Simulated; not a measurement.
Level of theory: DFT PBE, scalar-relativistic, plane waves, PAW. All cells share a 420 eV cutoff and Γ-centred k meshes spaced at most about 0.3 Å⁻¹ (about 0.25 or finer for metals, 2π included). No spin polarisation.

Each guess is relaxed in cell and atoms at zero pressure, on a coarse mesh first where it starts far from rest and then on a converged one. The steps can't lower the symmetry of the start, but it can rise. Energies are static (0 K, no zero-point motion).

Two unrelaxed guesses for Sn3Te:

A.

Space group Pm-3n (No. 223). a = 6.087 Å, b = 6.087 Å, c = 6.087 Å, α = 90.00°, β = 90.00°, γ = 90.00°
```csv
atom,site,symmetry,x,y,z
Sn,6c,-4m.2,0.2500,0.0000,0.5000
Te,2a,m-3.,0.0000,0.0000,0.0000
```

B.

Space group Pm-3m (No. 221). a = 5.083 Å, b = 5.083 Å, c = 5.083 Å, α = 90.00°, β = 90.00°, γ = 90.00°
```csv
atom,site,symmetry,x,y,z
Sn,3d,4/mm.m,0.5000,0.0000,0.0000
Te,1b,m-3m,0.5000,0.5000,0.5000
```

Problem. Do they relax into the same structure? If not, which is lower?

Solution. No. B ends lower, by 39 meV/atom. A: Pm-3n at 28.2 Å³/atom → Pm-3n (A15 type) at 29.4 Å³/atom; B: Pm-3m at 32.8 Å³/atom → Pm-3m (Cu3Au (L1_2) type) at 29.0 Å³/atom. Counting Sn atoms around Te (those within 1.25 times the shortest such distance or 1.15 times the sum of covalent radii, 1.27 where that leaves under three; the shortest distance is added where it exceeds 1.18 times the sum of covalent radii), the end of A has Te 12 from 3.5 Å and the end of B has Te 12 from 3.4 Å. End of A. Conventional cell: a = 6.173 Å. Around Sn lie 2 Sn at 3.09 Å, 4 Te at 3.45 Å and 8 Sn at 3.78 Å; around Te lie 12 Sn at 3.45 Å. End of B. Conventional cell: a = 4.878 Å. Sn is surrounded by 4 Te at 3.45 Å and 8 Sn at 3.45 Å; Te is surrounded by 12 Sn at 3.45 Å.

Ends held by symmetry can be saddle points. Neither end is the lowest form computed: that has space group Im-3m (No. 229) and lies 160 meV/atom below the better end. Even the lowest of the cells shown lies +0.08 eV/atom against the elements. These runs have no spin–orbit coupling, which can matter for Te. Some structure types and database cells were kept out of the candidates from the start, so a known form may be missing.
